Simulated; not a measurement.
Two states of Mn3Ga

```
Mn Ga
1.0
     3.84476    0.00000    0.00000
     0.00000    3.84476    0.00000
     0.00000    0.00000    3.84476
Mn Ga
3 1
Direct
  0.00000 0.50000 0.50000
  0.50000 0.00000 0.50000
  0.50000 0.50000 0.00000
  0.00000 0.00000 0.00000
```

Level: LDA; 420 eV; 6×6×6 Γ-centred mesh; methfessel-paxton occupations (width 0.1242 eV); the program, fixed geometry.

State A: Mn1 along (0.50, -0.58, -0.64), Mn2 along (0.50, -0.58, -0.64), Mn3 along (0.50, -0.58, -0.64) (spinors with spin-orbit coupling). State B: Mn1 along (0.00, 0.00, 1.00), Mn2 along (0.00, 0.00, -1.00), Mn3 along (0.00, 0.00, 1.00) (spinors with spin-orbit coupling).

Which state is lower, and how do they differ?

State B is lower by 76.0 meV an atom at zero smearing.

```
state  free energy (meV/atom)  largest moment in a small sphere (μB)  net moment (μB/cell)  gap on mesh (eV)  pressure (GPa)  largest force (eV/Å)
    A                    76.5                                   2.53                  8.21             metal           -21.9                  0.00
    B                     0.0                                   2.96                  1.59             metal           -23.1                  0.00
```

Origin: a known structure type with other elements, at an estimated volume, so it need not be a known compound. Caveats: atoms or cell far from equilibrium; the SCF threshold is loose for a stress.

Run times: of two timed runs behind this (inputs of 4 atoms), the shorter took 2.2 min of wall time and the longer 3.6 min, on 2 threads (processor not recorded). The program was a development build.
